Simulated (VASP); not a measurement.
# Ge (P4/mmm) in VASP: notebook

Runs on Ge. Level: PBE. Tasks: relaxation of cell and atoms, single point.

All numbers are computed with VASP 6.6.1; they aren't measurements. Logs are shortened: lines on timing, memory, paths and dates and some standing lists are left out, and cuts for length are marked.

**1. The structure**

The structure is tetragonal, space group P4/mmm (No. 123). The conventional cell has a = 2.959 Å, b = 2.959 Å, c = 3.032 Å, α = 90.00°, β = 90.00°, γ = 90.00°. Around Ge (site symmetry 4/mmm) lie 6 Ge at 2.96 to 3.03 Å.

The cell was built by a generator and needn't be a form met in nature.

**2. Relaxation of cell and atoms, PBE**

INCAR reads:

```
SYSTEM = Ge
  ALGO = Normal
  EDIFF = 1E-7
  EDIFFG = -0.04
  ENCUT = 600
  GGA = PE
  IBRION = 2
  ISIF = 3
  ISMEAR = 0
  LASPH = .TRUE.
  LCHARG = .FALSE.
  LREAL = .FALSE.
  LWAVE = .FALSE.
  NELM = 60
  NSW = 90
  PREC = Accurate
  SIGMA = 0.1
```

KPOINTS reads:

```
k-points
0
G
  6 6 6
  0 0 0
```

POSCAR reads:

```
Ge
1.0
    2.9588946098      0.0000000000      0.0000000000
    0.0000000000      2.9588946098      0.0000000000
    0.0000000000      0.0000000000      3.0316707332
Ge
1
Direct
    0.0000000000      0.0000000000      0.0000000000
```

Potentials or basis: VASP PAW PBE potentials, release 64 (Ge_d).

Started as:

```
cat potpaw_PBE.64/Ge_d/POTCAR > POTCAR
mpirun -np 1 vasp_std > vasp.out
```

OUTCAR:

```text
SYSTEM = Ge
   EDIFF = 1E-7
   EDIFFG = -0.04
   ENCUT = 600
   GGA = PE
   IBRION = 2
   ISIF = 3
   ISMEAR = 0
   LASPH = .TRUE.
   LREAL = .FALSE.
   NELM = 60
   NSW = 90
   PREC = Accurate

 ion  position               nearest neighbor table
   1  0.000  0.000  0.000-

  LATTYP: Found a simple tetragonal cell.
 ALAT       =     2.9588946098
 C/A-ratio  =     1.0245957133

  Lattice vectors:

 A1 = (   2.9588946098,   0.0000000000,   0.0000000000)
 A2 = (   0.0000000000,   2.9588946098,   0.0000000000)
 A3 = (   0.0000000000,   0.0000000000,   3.0316707332)

Analysis of symmetry for initial positions (statically):
=====================================================================
 Subroutine PRICEL returns:
 Original cell was already a primitive cell.

 Routine SETGRP: Setting up the symmetry group for a
 simple tetragonal supercell.

 Subroutine GETGRP returns: Found 16 space group operations
 (whereof 16 operations were pure point group operations)
 out of a pool of 16 trial point group operations.

The static configuration has the point symmetry D_4h.

Analysis of symmetry for dynamics (positions and initial velocities):
=====================================================================
 Subroutine PRICEL returns:
 Original cell was already a primitive cell.

 Routine SETGRP: Setting up the symmetry group for a
 simple tetragonal supercell.

 Subroutine GETGRP returns: Found 16 space group operations
 (whereof 16 operations were pure point group operations)
 out of a pool of 16 trial point group operations.

The dynamic configuration has the point symmetry D_4h.

 Subroutine INISYM returns: Found 16 space group operations
 (whereof 16 operations are pure point group operations),
 and found     1 'primitive' translations

----------------------------------------------------------------------------------------

                                     Primitive cell

  volume of cell :      26.5425

  direct lattice vectors                    reciprocal lattice vectors
     2.958894610  0.000000000  0.000000000     0.337964048  0.000000000  0.000000000
     0.000000000  2.958894610  0.000000000     0.000000000  0.337964048  0.000000000
     0.000000000  0.000000000  3.031670733     0.000000000  0.000000000  0.329851124

  length of vectors
     2.958894610  2.958894610  3.031670733     0.337964048  0.337964048  0.329851124

  position of ions in fractional coordinates (direct lattice)
     0.000000000  0.000000000  0.000000000

  ion indices of the primitive-cell ions
   primitive index   ion index
                 1           1

----------------------------------------------------------------------------------------

 KPOINTS: k-points

Automatic generation of k-mesh.
 Grid dimensions read from file:
 generate k-points for:    6    6    6

 Generating k-lattice:

  Cartesian coordinates                     Fractional coordinates (reciprocal lattice)
     0.056327341  0.000000000  0.000000000     0.166666667  0.000000000  0.000000000
     0.000000000  0.056327341  0.000000000     0.000000000  0.166666667  0.000000000
     0.000000000  0.000000000  0.054975187     0.000000000  0.000000000  0.166666667

  Length of vectors
     0.056327341  0.056327341  0.054975187

  Shift w.r.t. Gamma in fractional coordinates (k-lattice)
     0.000000000  0.000000000  0.000000000

 Subroutine IBZKPT returns following result:
 ===========================================

 Found     40 irreducible k-points:

 Following reciprocal coordinates:
            Coordinates               Weight
  0.000000  0.000000  0.000000      1.000000
  0.166667  0.000000  0.000000      4.000000
  0.333333  0.000000  0.000000      4.000000
  0.500000  0.000000  0.000000      2.000000
  0.166667  0.166667  0.000000      4.000000
  0.333333  0.166667  0.000000      8.000000
[... 16 lines left out ...]
  0.333333  0.000000  0.333333      8.000000
  0.500000  0.000000  0.333333      4.000000
 [... further k-points ...]
   k-points           NKPTS =     40   k-points in BZ     NKDIM =     40   number of bands    NBANDS=     11
   number of dos      NEDOS =    301   number of ions     NIONS =      1
   total plane-waves  NPLWV =  13824
   dimension x,y,z NGX =    24 NGY =   24 NGZ =   24
   dimension x,y,z NGXF=    48 NGYF=   48 NGZF=   48
   ions per type =               1
   NGX,Y,Z   is equivalent  to a cutoff of  13.48, 13.48, 13.16 a.u.
   NGXF,Y,Z  is equivalent  to a cutoff of  26.97, 26.97, 26.32 a.u.
 SYSTEM =  Ge
   PREC   = accura    normal or accurate (medium, high low for compatibility)
   ISTART =      0    job   : 0-new  1-cont  2-samecut
   ICHARG =      2    charge: 1-file 2-atom 10-const
   ISPIN  =      1    spin polarized calculation?
   LNONCOLLINEAR =      F non collinear calculations
   LSORBIT =      F    spin-orbit coupling
   LASPH  =      T    aspherical Exc in radial PAW
   ENCUT  =  600.0 eV  44.10 Ry    6.64 a.u.   5.91  5.91  6.06*2*pi/ulx,y,z
   NELM   =     60;   NELMIN=  2; NELMDL= -5     # of ELM steps
   EDIFF  = 0.1E-06   stopping-criterion for ELM
   LREAL  =      F    real-space projection
   EDIFFG = -.4E-01   stopping-criterion for IOM
   NSW    =     90    number of steps for IOM
   IBRION =      2    ionic relax: 0-MD 1-quasi-New 2-CG
   NFREE  =      1    steps in history (QN), initial steepest desc. (CG)
   ISIF   =      3    stress and relaxation
   ISYM   =      2    0-nonsym 1-usesym 2-fastsym
   POTIM  = 0.5000    time-step for ionic-motion
   TEBEG  =    0.0;   TEEND  =   0.0 temperature during run
   PSTRESS=    0.0 pullay stress
   NELECT =      14.0000    total number of electrons
   NUPDOWN=      -1.0000    fix difference up-down
   EMIN   =  10.00;   EMAX   =-10.00  energy-range for DOS
   EFERMI =   0.00;   METHOD = LEGACY
   ISMEAR =     0;   SIGMA  =   0.10  broadening in eV -4-tet -1-fermi 0-gaus
   EFERMI_NEDOS =   21; number of points for ismear=-14 and -15
   IALGO  =     38    algorithm
   IMIX   =      4    mixing-type and parameters
     AMIX     =   0.40;   BMIX     =  1.00
     AMIX_MAG =   1.60;   BMIX_MAG =  1.00
  volume/ion in A,a.u.               =      26.54       179.12
  Fermi-wavevector in a.u.,A,eV,Ry     =   1.322728  2.499593 23.804876  1.749609
  Thomas-Fermi vector in A             =   2.452388
   LORBIT       =      0    0 simple, 1 ext, 2 COOP (PROOUT), +10 PAW based schemes
   GGA     = PE    functional components
   LHFCALC =     F    Hartree Fock is set to
   AEXX    =    0.0000 exact exchange contribution
   IVDW    =     0    specifies the selected vdW correction
   LEPSILON=     F    determine dielectric tensor
   LRPA    =     F    only Hartree local field effects (RPA)
 conjugate gradient relaxation of ions
 non-spin polarized calculation
 Gauss-broadening in eV      SIGMA  =   0.10
  energy-cutoff  :      600.00
  volume of cell :       26.54
 maximum number of plane-waves:       912
 NGX is ok and might be reduce to    24
   NGX = 11   NGY = 11   NGZ = 13

--------------------------------------- Ionic step        1  -------------------------------------------

 number of electron      13.9999998 magnetization

 Free energy of the ion-electron system (eV)
  ---------------------------------------------------
  ext. energy  EPLUGINS =         0.00000000
  ---------------------------------------------------
  free energy    TOTEN  =        -3.98688346 eV

  energy without entropy =       -3.98203916  energy(sigma->0) =       -3.98446131

 E-fermi :   3.1962     XC(G=0):  -9.5758

 val. band max:        3.1829678480   @ k =   0.3333   0.1667   0.3333
 cond. band min:       3.3386907871   @ k =   0.3333   0.3333   0.1667
 fundamental gap:      0.1557229391
 Fermi energy:         3.1962011842

 k-point     1 :       0.0000    0.0000    0.0000
  band No.  band energies     occupation
      1     -21.2760      2.00000
      2     -21.2705      2.00000
      3     -21.1735      2.00000
      4     -21.1735      2.00000
      5     -21.1671      2.00000
      6      -7.4596      2.00000
      7       8.0009      0.00000
      8       8.6805      0.00000
      9       8.6805      0.00000
     10      12.0554      0.00000
     11      12.5544      0.00000
[... 309 lines left out ...]
 k-point    24 :       0.5000    0.0000    0.3333
  band No.  band energies     occupation
      1     -21.2370      2.00000
      2     -21.2240      2.00000
      3     -21.1931      2.00000
      4     -21.1869      2.00000
      5     -21.1537      2.00000
      6      -3.3761      2.00000
      7       0.6826      2.00000
      8       3.4893      0.00003
      9       8.6253      0.00000
     10      11.7177      0.00000
     11      17.6461      0.00000

 [... further k-points ...]

------------------------ aborting loop because EDIFF is reached ----------------------------------------

  FORCE on cell =-STRESS in cart. coord.  units (eV):
  Direction    XX          YY          ZZ          XY          YZ          ZX
  --------------------------------------------------------------------------------------
  -------------------------------------------------------------------------------------
  Total       -1.6714792     -1.6714792     -1.7762887      0.0000000      0.0000000     -0.0000000
  in kB     -100.8952052   -100.8952052   -107.2218014      0.0000000      0.0000000     -0.0000000
  external PRESSURE =    -103.0040706 kB  Pullay stress =       0.0000000 kB
[... 160 lines left out ...]
  energy  without entropy=       -4.2673680347  energy(sigma->0) =       -4.26999634

--------------------------------------- Ionic step        6  -------------------------------------------

 number of electron      13.9999993 magnetization

 Free energy of the ion-electron system (eV)
  ---------------------------------------------------
  ext. energy  EPLUGINS =         0.00000000
  ---------------------------------------------------
  free energy    TOTEN  =        -4.27264334 eV

  energy without entropy =       -4.26768073  energy(sigma->0) =       -4.27016203

 E-fermi :   6.0381     XC(G=0): -10.9442

 val. band max:        6.0341477117   @ k =   0.3333   0.1667   0.3333
 cond. band min:       6.1371989827   @ k =   0.3333   0.3333   0.1667
 fundamental gap:      0.1030512710
 Fermi energy:         6.0380567793

 k-point     1 :       0.0000    0.0000    0.0000
  band No.  band energies     occupation
      1     -18.7296      2.00000
      2     -18.7236      2.00000
      3     -18.4807      2.00000
      4     -18.4807      2.00000
      5     -18.4761      2.00000
      6      -6.8117      2.00000
      7      12.3357      0.00000
      8      12.7003      0.00000
      9      12.7003      0.00000
     10      15.8999      0.00000
     11      16.1015      0.00000
[... 309 lines left out ...]
 k-point    24 :       0.5000    0.0000    0.3333
  band No.  band energies     occupation
      1     -18.6381      2.00000
      2     -18.6141      2.00000
      3     -18.5367      2.00000
      4     -18.5185      2.00000
      5     -18.4460      2.00000
      6      -0.9324      2.00000
      7       2.2449      2.00000
      8       6.3666      0.00000
      9      11.2984      0.00000
     10      17.4045      0.00000
     11      23.2202      0.00000

 [... further k-points ...]

------------------------ aborting loop because EDIFF is reached ----------------------------------------

  FORCE on cell =-STRESS in cart. coord.  units (eV):
  Direction    XX          YY          ZZ          XY          YZ          ZX
  --------------------------------------------------------------------------------------
  -------------------------------------------------------------------------------------
  Total        0.0265967      0.0265967      0.0235405      0.0000000      0.0000000     -0.0000000
  in kB        2.1512844      2.1512844      1.9040843      0.0000000      0.0000000     -0.0000000
  external PRESSURE =       2.0688844 kB  Pullay stress =       0.0000000 kB
[... 16 lines left out ...]
  FREE ENERGIE OF THE ION-ELECTRON SYSTEM (eV)
  ---------------------------------------------------
  free  energy   TOTEN  =        -4.2726433374 eV

  energy  without entropy=       -4.2676807268  energy(sigma->0) =       -4.27016203

 reached required accuracy - stopping structural energy minimisation
```

Wall time 19 s (1 thread of Intel Xeon Platinum 8488C (Sapphire Rapids), shared host); peak memory 0.14 GiB.

What came out:

- Free energy: -4.2726 eV
- Relaxed volume: 19.81 Å³/atom
- Relaxed cell: a = 2.697 Å, b = 2.697 Å, c = 2.723 Å, α = 90.00°, β = 90.00°, γ = 90.00°
- Space group after relaxing (to 0.05 Å): Pm-3m (No. 221)
- Energy gained by relaxing: 285.8 meV/atom
- Ionic steps: 6
- Pressure after relaxing: 0.2 GPa
- Band gap on the k mesh: none (metal or under the smearing width)

Step by step:
```
step  energy change (eV)  largest force (eV/Å)  pressure (GPa)  volume (Å³)
   1              0.0000                0.0000          -10.30        26.54
   2             -0.2808                0.0000           -2.01        20.51
   3             -0.2852                0.0000           -0.33        19.94
   4             -0.2853                0.0000            0.17        19.82
   5             -0.2857                0.0000            0.22        19.81
   6             -0.2858                0.0000            0.21        19.81
```

Final structure:
```xyz
1
Lattice="2.6970 0.0000 0.0000 0.0000 2.6970 0.0000 0.0000 0.0000 2.7233" Properties=species:S:1:pos:R:3 pbc="T T T"
Ge    0.0000    0.0000    0.0000
```

Caveat: the volume moved by over 15 % at a fixed basis, so the end points are rough.

(Continued in part 2 of 2.)
